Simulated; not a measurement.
All numbers below come from DFT PBE, scalar-relativistic, plane waves, PAW. All cells share a 420 eV cutoff and Γ-centred k meshes spaced about 0.3 Å⁻¹ or finer (0.25 for metals, 2π included). Collinear spin where magnetic atoms keep a moment.

Temperature and zero-point effects are left out.

Two relaxed structures of InFe₂H₃:

1. (ferromagnetic moments up to 1.7 μB)

Space group P6/mmm (No. 191). a = 4.742 Å, b = 4.742 Å, c = 2.717 Å, α = 90.00°, β = 90.00°, γ = 120.00°
| atom | site | symmetry | x | y | z |
| --- | --- | --- | --- | --- | --- |
| In | 1b | 6/mmm | 0.0000 | 0.0000 | 0.5000 |
| Fe | 2d | -6m2 | 0.6667 | 0.3333 | 0.5000 |
| H | 3f | mmm | 0.0000 | 0.5000 | 0.0000 |

2. (ferromagnetic moments up to 2.0 μB)

Space group P-3m1 (No. 164). a = 2.846 Å, b = 2.846 Å, c = 8.018 Å, α = 90.00°, β = 90.00°, γ = 120.00°
| atom | site | symmetry | x | y | z |
| --- | --- | --- | --- | --- | --- |
| In | 1a | -3m. | 0.0000 | 0.0000 | 0.0000 |
| Fe | 2d | 3m. | 0.3333 | 0.6667 | 0.3716 |
| H | 2d | 3m. | 0.3333 | 0.6667 | 0.7123 |
| H | 1b | -3m. | 0.0000 | 0.0000 | 0.5000 |

Problem. Which form is favoured at zero pressure, and by what margin per atom?

Solution. Cell 2 is lower, by 150 meV/atom. Cell 1 has space group P6/mmm (No. 191), 8.8 Å³/atom and no gap on its mesh; cell 2 has space group P-3m1 (No. 164), 9.4 Å³/atom and no gap. Counting H atoms around Fe and In (those within 1.25 times the shortest such distance or 1.15 times the sum of covalent radii; a plus sign parts nearer from farther groups; the shortest distance is added where it is long for a bond), cell 1 has In 12 from 2.7 Å, Fe 6 and cell 2 has In 6 from 2.8 Å, Fe 3+3. The lower one is the more open, so pressure narrows the difference. Even the lower one lies +0.21 eV/atom against the reference forms of the elements (uncorrected), so neither is stable at this level. In cell 1, around In lie 2 In at 2.72 Å, 12 H at 2.73 Å and 6 Fe at 2.74 Å; Fe is surrounded by 6 H at 1.93 Å, 5 Fe at 2.72–2.74 Å and 3 In at 2.74 Å; H is surrounded by 4 Fe at 1.93 Å, 4 H at 2.37 Å, 2 H at 2.72 Å and 4 In at 2.73 Å. In cell 2, In is surrounded by 6 H at 2.83 Å and 6 In at 2.85 Å; Fe has 3 H at 1.78 Å and 3 H at 1.94 Å; H on a site of symmetry 3m is surrounded by 3 Fe at 1.78 Å, 3 H at 2.37 Å, 1 Fe at 2.73 Å, 3 In at 2.83 Å and 6 H at 2.85 Å; 1 more site not described. Both come from trial cells of a structure search.

With hydrogen, zero-point motion can shift such differences by 10 meV/atom or more. The magnetic state reached may not be the lowest. Cell 2 has imaginary phonons (to 89i cm⁻¹), so it is a saddle point at this level. Other cells relaxed within their symmetry can be saddle points. Some types were kept out of the candidates beforehand, so the set may lack a known form.

Wall times, where recorded: PBE cell relaxation (2 runs, 6 atoms), 1.9 to 2.2 min each on one thread; PBE phonon run, 14 min on 3 threads. They ran on Arm Neoverse V1. Launch command of the longest: `dft run input.yaml --threads 3 --pin off --max-ram 7680MiB --backend cpu --events-out ev --progress --plain --runs-dir out`. The times give a sense of scale, and aren't a controlled comparison. The hosts were shared, and the program was a development build.
